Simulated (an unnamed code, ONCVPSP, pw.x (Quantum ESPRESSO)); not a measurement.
**From atom to crystal: ONCV potential for oxygen (O)**

O, optimised norm-conserving Vanderbilt (ONCV), made with ONCVPSP 4.0.1.1 (patched build) (LDA (Perdew-Wang 92), scalar-relativistic). Core [He], reference 2s2 2p4. Waves: 2s: rc 0.70 bohr, ncon 4, nbas 8, qcut 11.9 1/bohr, local; 2p: rc 2.00 bohr, ncon 4, nbas 9, qcut 7.6 1/bohr, 3 projectors, debl 3.2 Ha; d scattering state at 0.18 Ha: rc 1.60 bohr, ncon 5, nbas 8, qcut 6.3 1/bohr, 2 projectors, debl 2.5 Ha. Local part: the s channel. Core correction: Teter function, parameters optimised by the program.

Atomic tests: cutoffs needed: 43 Ha and 55 Ha (the cutoffs (Ha) at which the residual kinetic energy of the hardest occupied pseudo-wave falls to 1 and 0.1 mHa per electron); ghost test: no bound ghost flagged; no localised positive-energy state flagged; largest excitation error: +2239 meV (all-electron minus pseudo) for 2s2 2p1, out of 4 test configurations.

Crystal test: bcc O in pw.x 7.5, no spin, 18³ k-points, Fermi–Dirac smearing 0.01 Ry, cutoffs 130/520 Ry. The lattice is a test structure that the element need not adopt, and mesh and smearing are coarse. Spin polarisation is left out.

pw.x input:

```
&control
  calculation='scf', prefix='x', pseudo_dir='./', outdir='./tmp', tstress=.true., disk_io='none'
/
&system
  ibrav=0, nat=1, ntyp=1, ecutwfc=130, ecutrho=520, nbnd=10,
  occupations='smearing', smearing='fd', degauss=0.01
/
&electrons
  conv_thr=1e-09, mixing_beta=0.4, electron_maxstep=70
/
ATOMIC_SPECIES
O 1.0 O.UPF
CELL_PARAMETERS angstrom
  -1.20553003 1.20553003 1.20553003
  1.20553003 -1.20553003 1.20553003
  1.20553003 1.20553003 -1.20553003
ATOMIC_POSITIONS crystal
O 0.0000 0.0000 0.0000
K_POINTS automatic
18 18 18 0 0 0
```

```bash
pw.x < O.scf.in > O.scf.out
```

**Question.** How does the run end?

**Answer.** It converges; the pressure is 5.37 GPa against 1.25 GPa from all-electron LAPW. This is a poor potential for the solid. The log shows:

```
Message from routine setup:
     using ibrav=0 with symmetry is DISCOURAGED, use correct ibrav instead
     lattice parameter (alat)  =       3.9458  a.u.
     unit-cell volume          =      47.2923 (a.u.)^3
     number of electrons       =         6.00
     number of Kohn-Sham states=           10
     kinetic-energy cutoff     =     130.0000  Ry
     charge density cutoff     =     520.0000  Ry
     scf convergence threshold =      1.0E-09
     Exchange-correlation= SLA  PW   NOGX NOGC
     number of k points=   195  Fermi-Dirac smearing, width (Ry)=  0.0100
     iteration #  1     ecut=   130.00 Ry     beta= 0.40
     total energy              =     -31.31935570 Ry
     estimated scf accuracy    <       0.00018425 Ry
     iteration #  2     ecut=   130.00 Ry     beta= 0.40
     total energy              =     -31.31937532 Ry
     estimated scf accuracy    <       0.00006240 Ry
     iteration #  3     ecut=   130.00 Ry     beta= 0.40
     total energy              =     -31.31937674 Ry
     estimated scf accuracy    <       0.00000125 Ry
     iteration #  4     ecut=   130.00 Ry     beta= 0.40
     total energy              =     -31.31937687 Ry
     estimated scf accuracy    <          1.7E-09 Ry
     iteration #  5     ecut=   130.00 Ry     beta= 0.40
     the Fermi energy is     7.1501 ev
!    total energy              =     -31.31937687 Ry
     estimated scf accuracy    <          1.7E-10 Ry
     smearing contrib. (-TS)   =      -0.00344681 Ry
     The total energy is F=E-TS. E is the sum of the following terms:
     one-electron contribution =       0.58055993 Ry
     hartree contribution      =       3.81162872 Ry
     xc contribution           =      -6.95363856 Ry
     ewald contribution        =     -28.75448015 Ry
     convergence has been achieved in   5 iterations
          total   stress  (Ry/bohr**3)                   (kbar)     P=       53.67
     Message from routine punch:
     Nothing written, as per user request (disk_io='none')
```

One of the runs behind this, made with ONCVPSP, took 7.1 s (wall time) on one thread of Arm Neoverse N1. Launch command: `oncvpsp.x < O.dat > O.out`. The machine was shared with other jobs, which can slow a run.
